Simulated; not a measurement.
The calculation used an electronic-structure code, DFT PBE, scalar-relativistic, plane waves, PAW. All cells share a 420 eV cutoff and Γ-centred k meshes spaced at most about 0.3 Å⁻¹ (about 0.25 or finer for metals, 2π included). No spin polarisation in the final relaxations.

Temperature and zero-point effects are left out. All come from trial cells, and lower structures may exist.

Task: Which of these relaxed structures of ZnTe2O3 is the lowest in energy?
A.

```
Zn Te O
1.0
     5.46128    0.00000    0.00000
    -2.73064    4.72961    0.00000
     0.00000    0.00000    4.34040
Zn Te O
1 2 3
Direct
  0.00000 0.00000 0.50000
  0.66667 0.33333 0.27712
  0.33333 0.66667 0.72288
  0.50000 0.00000 0.00000
  0.00000 0.50000 0.00000
  0.50000 0.50000 0.00000
```

B.

```
Zn Te O
1.0
     5.70899    0.00000    0.00000
    -2.85450    4.94413    0.00000
     0.00000    0.00000    3.38622
Zn Te O
1 2 3
Direct
  0.00000 0.00000 0.00000
  0.33333 0.66667 0.00000
  0.66667 0.33333 0.00000
  0.50000 0.00000 0.50000
  0.50000 0.50000 0.50000
  0.00000 0.50000 0.50000
```

C.

```
Zn Te O
1.0
     2.91100    1.68066    3.04886
    -2.91100    1.68066    3.04886
     0.00000   -3.36133    3.04886
Zn Te O
1 2 3
Direct
  0.00000 0.00000 0.00000
  0.67185 0.67185 0.67185
  0.32815 0.32815 0.32815
  0.00000 0.50000 0.00000
  0.50000 0.00000 0.00000
  0.00000 0.00000 0.50000
```

D.

```
Zn Te O
1.0
    -2.37070    2.37070    4.84735
     2.37070   -2.37070    4.84735
     2.37070    2.37070   -4.84735
Zn Te O
1 2 3
Direct
  0.00000 0.00000 0.00000
  0.71714 0.71714 0.00000
  0.28286 0.28286 0.00000
  0.75000 0.25000 0.50000
  0.25000 0.75000 0.50000
  0.50000 0.50000 0.00000
```

Result: C. It has space group R-3m (No. 166); the next, A, with space group P-3m1 (No. 164), lies 23 meV/atom higher. Counting O or Te atoms around Zn (for each partner element, those within 1.25 times its shortest distance or 1.15 times the sum of covalent radii, where it is the nearest in units of that sum or under 1.3; the shortest distance is added where it is long for a bond), the lowest has Zn 14 and the next has Zn 6 from 3.3 Å.

These runs have no spin–orbit coupling, which can matter for Te. Cells relaxed within their symmetry can be saddle points. Some candidate types were left out of the draw beforehand, so a known form may be missing.

Cost: 4 of the runs behind this (PBE cell relaxation; inputs of 6 atoms) took 2.5 to 4.4 min of wall time each, on one thread of Arm Neoverse V1. Launch command: `dft run input.yaml --threads 1 --pin off --max-ram 2560MiB --backend cpu --events-out ev --progress --plain --runs-dir out`. The hosts were shared, so the times are rough. The program was a development build.
